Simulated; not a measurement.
Method: DFT PBE, scalar-relativistic, plane waves, PAW. All cells share a 420 eV cutoff and Γ-centred k meshes spaced at most about 0.3 Å⁻¹ (about 0.25 or finer for metals, 2π included). No spin polarisation.

These are static total energies at zero pressure.

Two forms of LiSc₂ were relaxed alike.

A.

```
Li Sc
1.0
     3.21231    0.00000    0.00000
    -1.60615    2.78194    0.00000
     0.00000    0.00000    7.95565
Li Sc
1 2
Cartesian
  0.0000 0.0000 0.0000
  0.0000 1.8546 5.2652
  1.6062 0.9273 2.6905
```

B.

```
Li Sc
1.0
     3.27508    0.00000    0.00000
    -1.63754    2.83631    0.00000
     0.00000    0.00000   15.29516
Li Sc
2 4
Direct
  0.33333 0.66667 0.25000
  0.66667 0.33333 0.75000
  0.33333 0.66667 0.58191
  0.66667 0.33333 0.08191
  0.33333 0.66667 0.91809
  0.66667 0.33333 0.41809
```

Problem. Which form is favoured at zero pressure, and by what margin per atom?

Solution. B is lower, by 15 meV/atom. A has Li and Sc ordered on fcc sites, space group P-3m1 (No. 164), 23.7 Å³/atom and no gap on its mesh; B has Li and Sc ordered on hcp sites, space group P6_3/mmc (No. 194), 23.7 Å³/atom and no gap. Counting all near atoms (those within 1.25 times the shortest distance at each site), A and B both have Li 12, Sc 12. Even the lower one lies +0.12 eV/atom against the reference forms of the elements (uncorrected), so neither is stable at this level. Both come from invented guesses.

For metals, differences of a few meV/atom aren't resolved. Cells relaxed within their symmetry can be saddle points.
